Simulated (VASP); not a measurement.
# Cr (Pm-3m) in VASP: further runs

Runs on Cr. Level: PBE. Tasks: single point.

Everything below comes from runs of VASP 6.6.1. Logs are shortened: lines on timing, memory, paths and dates and some standing lists are left out, and cuts for length are marked.

## 1. The crystal as given

The structure is cubic, space group Pm-3m (No. 221). Conventional cell: a = 2.341 Å, b = 2.341 Å, c = 2.341 Å, α = 90.00°, β = 90.00°, γ = 90.00°. Cr (site symmetry m-3m) is surrounded by 6 Cr at 2.34 Å.

This isn't the form of Cr at room conditions, which is bcc.

## 2. Single point, PBE, collinear spin, typed start

Contents of INCAR:

```
ALGO = Fast
EDIFF = 1E-6
ENCUT = 520
GGA = PE
ISIF = 2
ISMEAR = -1
ISPIN = 2
LASPH = True
LCHARG = False
LMAXMIX = 4
LORBIT = 11
LREAL = False
LWAVE = False
MAGMOM = 3
NBANDS = 16
NELM = 150
PREC = Accurate
SIGMA = 0.05
```

Contents of KPOINTS:

```
k-points
0
Gamma
  16 16 16
```

Contents of POSCAR:

```
Cr
1.0
    2.3406740647      0.0000000000      0.0000000000
    0.0000000000      2.3406740647      0.0000000000
    0.0000000000      0.0000000000      2.3406740647
Cr
1
Direct
    0.0000000000      0.0000000000      0.0000000000
```

Potentials or basis: VASP PAW PBE potentials, release 64 (Cr_pv).

On the command line:

```sh
$ cat potpaw_PBE.64/Cr_pv/POTCAR > POTCAR
$ mpirun -np 1 vasp_std > vasp.out
```

OUTCAR:

```text
EDIFF = 1E-6
   ENCUT = 520
   GGA = PE
   ISIF = 2
   ISMEAR = -1
   ISPIN = 2
   LASPH = True
   LORBIT = 11
   LREAL = False
   NELM = 150
   PREC = Accurate

 ion  position               nearest neighbor table
   1  0.000  0.000  0.000-

  LATTYP: Found a simple cubic cell.
 ALAT       =     2.3406740647

  Lattice vectors:

 A1 = (   2.3406740647,   0.0000000000,   0.0000000000)
 A2 = (   0.0000000000,   2.3406740647,   0.0000000000)
 A3 = (   0.0000000000,   0.0000000000,   2.3406740647)

Analysis of symmetry for initial positions (statically):
=====================================================================
 Subroutine PRICEL returns:
 Original cell was already a primitive cell.

 Routine SETGRP: Setting up the symmetry group for a
 simple cubic supercell.

 Subroutine GETGRP returns: Found 48 space group operations
 (whereof 48 operations were pure point group operations)
 out of a pool of 48 trial point group operations.

The static configuration has the point symmetry O_h .

Analysis of symmetry for dynamics (positions and initial velocities):
=====================================================================
 Subroutine PRICEL returns:
 Original cell was already a primitive cell.

 Routine SETGRP: Setting up the symmetry group for a
 simple cubic supercell.

 Subroutine GETGRP returns: Found 48 space group operations
 (whereof 48 operations were pure point group operations)
 out of a pool of 48 trial point group operations.

The dynamic configuration has the point symmetry O_h .

Analysis of structural, dynamic, and magnetic symmetry:
=====================================================================
 Subroutine PRICEL returns:
 Original cell was already a primitive cell.

 Routine SETGRP: Setting up the symmetry group for a
 simple cubic supercell.

 Subroutine GETGRP returns: Found 48 space group operations
 (whereof 48 operations were pure point group operations)
 out of a pool of 48 trial point group operations.

The overall configuration has the point symmetry O_h .

 Subroutine INISYM returns: Found 48 space group operations
 (whereof 48 operations are pure point group operations),
 and found     1 'primitive' translations

----------------------------------------------------------------------------------------

                                     Primitive cell

  volume of cell :      12.8240

  direct lattice vectors                    reciprocal lattice vectors
     2.340674065  0.000000000  0.000000000     0.427227359  0.000000000  0.000000000
     0.000000000  2.340674065  0.000000000     0.000000000  0.427227359  0.000000000
     0.000000000  0.000000000  2.340674065     0.000000000  0.000000000  0.427227359

  length of vectors
     2.340674065  2.340674065  2.340674065     0.427227359  0.427227359  0.427227359

  position of ions in fractional coordinates (direct lattice)
     0.000000000  0.000000000  0.000000000

  ion indices of the primitive-cell ions
   primitive index   ion index
                 1           1

----------------------------------------------------------------------------------------

 KPOINTS: k-points

Automatic generation of k-mesh.
 Grid dimensions read from file:
 generate k-points for:   16   16   16

 Generating k-lattice:

  Cartesian coordinates                     Fractional coordinates (reciprocal lattice)
     0.026701710  0.000000000  0.000000000     0.062500000  0.000000000  0.000000000
     0.000000000  0.026701710  0.000000000     0.000000000  0.062500000  0.000000000
     0.000000000  0.000000000  0.026701710     0.000000000  0.000000000  0.062500000

  Length of vectors
     0.026701710  0.026701710  0.026701710

  Shift w.r.t. Gamma in fractional coordinates (k-lattice)
     0.000000000  0.000000000  0.000000000

 Subroutine IBZKPT returns following result:
 ===========================================

 Found    165 irreducible k-points:

 Following reciprocal coordinates:
            Coordinates               Weight
  0.000000  0.000000  0.000000      1.000000
  0.062500  0.000000  0.000000      6.000000
  0.125000  0.000000  0.000000      6.000000
  0.187500  0.000000  0.000000      6.000000
  0.250000  0.000000  0.000000      6.000000
  0.312500  0.000000  0.000000      6.000000
[... 16 lines left out ...]
  0.437500  0.125000  0.000000     24.000000
  0.500000  0.125000  0.000000     12.000000
 [... further k-points ...]
   k-points           NKPTS =    165   k-points in BZ     NKDIM =    165   number of bands    NBANDS=     16
   number of dos      NEDOS =    301   number of ions     NIONS =      1
   total plane-waves  NPLWV =   5832
   dimension x,y,z NGX =    18 NGY =   18 NGZ =   18
   dimension x,y,z NGXF=    36 NGYF=   36 NGZF=   36
   ions per type =               1
   NGX,Y,Z   is equivalent  to a cutoff of  12.78, 12.78, 12.78 a.u.
   NGXF,Y,Z  is equivalent  to a cutoff of  25.57, 25.57, 25.57 a.u.
 SYSTEM =  unknown system
   PREC   = accura    normal or accurate (medium, high low for compatibility)
   ISTART =      0    job   : 0-new  1-cont  2-samecut
   ICHARG =      2    charge: 1-file 2-atom 10-const
   ISPIN  =      2    spin polarized calculation?
   LNONCOLLINEAR =      F non collinear calculations
   LSORBIT =      F    spin-orbit coupling
   LASPH  =      T    aspherical Exc in radial PAW
   ENCUT  =  520.0 eV  38.22 Ry    6.18 a.u.   4.35  4.35  4.35*2*pi/ulx,y,z
   NELM   =    150;   NELMIN=  2; NELMDL= -5     # of ELM steps
   EDIFF  = 0.1E-05   stopping-criterion for ELM
   LREAL  =      F    real-space projection
   EDIFFG = 0.1E-04   stopping-criterion for IOM
   NSW    =      0    number of steps for IOM
   IBRION =     -1    ionic relax: 0-MD 1-quasi-New 2-CG
   NFREE  =      0    steps in history (QN), initial steepest desc. (CG)
   ISIF   =      2    stress and relaxation
   ISYM   =      2    0-nonsym 1-usesym 2-fastsym
   POTIM  = 0.5000    time-step for ionic-motion
   TEBEG  =    0.0;   TEEND  =   0.0 temperature during run
   PSTRESS=    0.0 pullay stress
   NELECT =      12.0000    total number of electrons
   NUPDOWN=      -1.0000    fix difference up-down
   EMIN   =  10.00;   EMAX   =-10.00  energy-range for DOS
   EFERMI =   0.00;   METHOD = LEGACY
   ISMEAR =    -1;   SIGMA  =   0.05  broadening in eV -4-tet -1-fermi 0-gaus
   EFERMI_NEDOS =   21; number of points for ismear=-14 and -15
   IALGO  =     68    algorithm
   IMIX   =      4    mixing-type and parameters
     AMIX     =   0.40;   BMIX     =  1.00
     AMIX_MAG =   1.60;   BMIX_MAG =  1.00
  volume/ion in A,a.u.               =      12.82        86.54
  Fermi-wavevector in a.u.,A,eV,Ry     =   1.601257  3.025936 34.885653  2.564023
  Thomas-Fermi vector in A             =   2.698264
   LORBIT       =     11    0 simple, 1 ext, 2 COOP (PROOUT), +10 PAW based schemes
   GGA     = PE    functional components
   LHFCALC =     F    Hartree Fock is set to
   AEXX    =    0.0000 exact exchange contribution
   IVDW    =     0    specifies the selected vdW correction
   LEPSILON=     F    determine dielectric tensor
   LRPA    =     F    only Hartree local field effects (RPA)
 spin polarized calculation
 RMM-DIIS sequential band-by-band and
  energy-cutoff  :      520.00
  volume of cell :       12.82
 maximum number of plane-waves:       360
 NGX is ok and might be reduce to    18
   NGX =  9   NGY =  9   NGZ =  9

 number of electron      12.0000003 magnetization      -0.0000434

 number of electron      12.0000003 magnetization       0.0005769

 Free energy of the ion-electron system (eV)
  ---------------------------------------------------
  ext. energy  EPLUGINS =         0.00000000
  ---------------------------------------------------
  free energy    TOTEN  =        -8.50693785 eV

  energy without entropy =       -8.49574119  energy(sigma->0) =       -8.50133952

 E-fermi :   9.6219     XC(G=0): -12.9462

 val. band max:        9.5962199711   @ k =   0.5000   0.3125   0.1875
 cond. band min:       9.6320108922   @ k =   0.5000   0.2500   0.2500
 fundamental gap:      0.0357909211
 Fermi energy:         9.6218595761

 spin component 1

 k-point     1 :       0.0000    0.0000    0.0000
  band No.  band energies     occupation
      1     -32.8950      1.00000
      2     -32.8950      1.00000
      3     -32.8950      1.00000
      4       2.2941      1.00000
      5       6.4701      1.00000
      6       6.4701      1.00000
[... 8 lines left out ...]
     15      34.0789      0.00000
     16      38.0337      0.00000
[... 419 lines left out ...]
 k-point    24 :       0.5000    0.1250    0.0000
  band No.  band energies     occupation
      1     -33.8962      1.00000
      2     -32.9498      1.00000
      3     -32.7912      1.00000
      4       6.9373      1.00000
      5       7.6543      1.00000
      6       7.7899      1.00000
[... 8 lines left out ...]
     15      38.2288      0.00000
     16      38.9135      0.00000

 [... further k-points ...]

 spin component 2

 k-point     1 :       0.0000    0.0000    0.0000
  band No.  band energies     occupation
      1     -32.8944      1.00000
      2     -32.8944      1.00000
      3     -32.8944      1.00000
      4       2.2943      1.00000
      5       6.4706      1.00000
      6       6.4706      1.00000
[... 8 lines left out ...]
     15      34.0793      0.00000
     16      38.0333      0.00000
[... 419 lines left out ...]
 k-point    24 :       0.5000    0.1250    0.0000
  band No.  band energies     occupation
      1     -33.8956      1.00000
      2     -32.9491      1.00000
      3     -32.7906      1.00000
      4       6.9377      1.00000
      5       7.6547      1.00000
      6       7.7902      1.00000
[... 8 lines left out ...]
     15      38.2291      0.00000
     16      38.9137      0.00000

 [... further k-points ...]

------------------------ aborting loop because EDIFF is reached ----------------------------------------

  FORCE on cell =-STRESS in cart. coord.  units (eV):
  Direction    XX          YY          ZZ          XY          YZ          ZX
  --------------------------------------------------------------------------------------
  -------------------------------------------------------------------------------------
  Total       -0.0244359     -0.0244359     -0.0244359      0.0000000      0.0000000     -0.0000000
  in kB       -3.0529211     -3.0529211     -3.0529211      0.0000000      0.0000000     -0.0000000
  external PRESSURE =      -3.0529211 kB  Pullay stress =       0.0000000 kB

 VOLUME and BASIS-vectors are now :
 -----------------------------------------------------------------------------
  energy-cutoff  :      520.00
  volume of cell :       12.82
      direct lattice vectors                 reciprocal lattice vectors
     2.340674065  0.000000000  0.000000000     0.427227359  0.000000000  0.000000000
     0.000000000  2.340674065  0.000000000     0.000000000  0.427227359  0.000000000
     0.000000000  0.000000000  2.340674065     0.000000000  0.000000000  0.427227359

 POSITION                                       TOTAL-FORCE (eV/Angst)
 -----------------------------------------------------------------------------------
      0.00000      0.00000      0.00000         0.000000      0.000000      0.000000
 -----------------------------------------------------------------------------------
    total drift:                               -0.000000      0.000000      0.000000

  FREE ENERGIE OF THE ION-ELECTRON SYSTEM (eV)
  ---------------------------------------------------
  free  energy   TOTEN  =        -8.5069378514 eV

  energy  without entropy=       -8.4957411916  energy(sigma->0) =       -8.50133952

 total charge

# of ion       s       p       d       tot
------------------------------------------
    1        0.444   6.297   4.339  11.080

 magnetization (x)

# of ion       s       p       d       tot
------------------------------------------
    1        0.000  -0.000   0.000   0.000
```

It took 20 s on 1 thread of Intel Xeon 6975P-C (Granite Rapids), shared host; peak memory 0.16 GiB.

Results:

```
Free energy                                           : -8.5069 eV
Pressure                                              : -0.3 GPa
Band gap on the k mesh                                : none (metal or under the smearing width)
Net moment                                            : 0.00 μB per cell
Valence electrons inside the program's atomic spheres : Cr 11.08
```

Levels at points of the mesh, in eV from the Fermi level:
Spin up:
```
           k point  band 3  band 4  band 5  band 6  band 7  band 8  band 9  band 10
(0.00, 0.00, 0.00)  -42.52   -7.33   -3.15   -3.15    2.47    2.47    2.47     7.53
(0.50, 0.00, 0.00)  -42.43   -3.08   -2.39   -0.67    0.52    0.52    2.64     7.24
(0.50, 0.50, 0.00)  -42.34   -4.51   -1.66    0.94    0.94    3.73    6.19     6.19
(0.50, 0.50, 0.50)  -43.25   -2.89   -2.89   -2.89    3.83    3.83    7.53    11.17
```
Spin down:
| k point | band 4 | band 5 | band 6 | band 7 | band 8 | band 9 |
| --- | --- | --- | --- | --- | --- | --- |
| (0.00, 0.00, 0.00) | -7.33 | -3.15 | -3.15 | 2.47 | 2.47 | 2.47 |
| (0.50, 0.00, 0.00) | -3.08 | -2.39 | -0.67 | 0.52 | 0.52 | 2.64 |
| (0.50, 0.50, 0.00) | -4.51 | -1.66 | 0.94 | 0.94 | 3.73 | 6.19 |
| (0.50, 0.50, 0.50) | -2.89 | -2.89 | -2.89 | 3.83 | 3.83 | 7.53 |

Caveat: the starting moments collapsed, and a magnetic state may lie lower.

## 3. Single point, PBE, collinear spin, typed start (equal xy, yz and zx shear strains of -1.5 %)

Contents of INCAR:

```
SYSTEM = Cr
ALGO = Normal
EDIFF = 1E-7
ENCUT = 520
GGA = PE
ISIF = 2
ISMEAR = -1
ISPIN = 2
LASPH = .TRUE.
LCHARG = .FALSE.
LMAXMIX = 4
LORBIT = 11
LREAL = .FALSE.
LWAVE = .FALSE.
MAGMOM = 3
NBANDS = 16
NELM = 150
PREC = Accurate
SIGMA = 0.05
```

Contents of KPOINTS:

```
k-points
0
G
  16 16 16
  0 0 0
```

Contents of POSCAR:

```
Cr
1.0
    2.3406740647     -0.0175550555     -0.0175550555
   -0.0175550555      2.3406740647     -0.0175550555
   -0.0175550555     -0.0175550555      2.3406740647
Cr
1
Direct
    0.0000000000      0.0000000000      0.0000000000
```

Potentials or basis: VASP PAW PBE potentials, release 64 (Cr_pv).

On the command line:

```sh
$ cat potpaw_PBE.64/Cr_pv/POTCAR > POTCAR
$ mpirun -np 1 vasp_std > vasp.out
```

OUTCAR:

```text
SYSTEM = Cr
   EDIFF = 1E-7
   ENCUT = 520
   GGA = PE
   ISIF = 2
   ISMEAR = -1
   ISPIN = 2
   LASPH = .TRUE.
   LORBIT = 11
   LREAL = .FALSE.
   NELM = 150
   PREC = Accurate

 ion  position               nearest neighbor table
   1  0.000  0.000  0.000-

  LATTYP: Found a trigonal (rhomboedric) cell.
 ALAT       =     2.3408057239
 COS(alpha) =    -0.0149420690

[... 1125 lines left out ...]
  Direction    XX          YY          ZZ          XY          YZ          ZX
  --------------------------------------------------------------------------------------
  -------------------------------------------------------------------------------------
  Total       -0.0196692     -0.0196692     -0.0196692     -0.1414314     -0.1414314     -0.1414314
  in kB       -2.4578078     -2.4578078     -2.4578078    -17.6728752    -17.6728752    -17.6728752
  external PRESSURE =      -2.4578078 kB  Pullay stress =       0.0000000 kB

 VOLUME and BASIS-vectors are now :
 -----------------------------------------------------------------------------
  energy-cutoff  :      520.00
  volume of cell :       12.82
      direct lattice vectors                 reciprocal lattice vectors
     2.340674065 -0.017555055 -0.017555055     0.427275791  0.003228784  0.003228784
    -0.017555055  2.340674065 -0.017555055     0.003228784  0.427275791  0.003228784
    -0.017555055 -0.017555055  2.340674065     0.003228784  0.003228784  0.427275791

 POSITION                                       TOTAL-FORCE (eV/Angst)
 -----------------------------------------------------------------------------------
      0.00000      0.00000      0.00000        -0.000000      0.000000      0.000000
 -----------------------------------------------------------------------------------
    total drift:                                0.000000      0.000000      0.000000

  FREE ENERGIE OF THE ION-ELECTRON SYSTEM (eV)
  ---------------------------------------------------
  free  energy   TOTEN  =        -8.5101269543 eV

  energy  without entropy=       -8.4988350254  energy(sigma->0) =       -8.50448099

 total charge

# of ion       s       p       d       tot
------------------------------------------
    1        0.443   6.298   4.339  11.080

 magnetization (x)

# of ion       s       p       d       tot
------------------------------------------
    1        0.000  -0.000   0.000   0.000
```

Run time: 53 s. Hardware: 1 thread of Intel Xeon 6975P-C (Granite Rapids), shared host; peak memory 0.23 GiB.

What came out:

```yaml
Free_energy: -8.5101 eV
Pressure: -0.2 GPa
Band_gap_on_the_k_mesh: none (metal or under the smearing width)
Net_moment: 0.00 μB per cell
Valence_electrons_inside_the_program's_atomic_spheres: Cr 11.08
```

Caveat: the starting moments collapsed, and a magnetic state may lie lower.
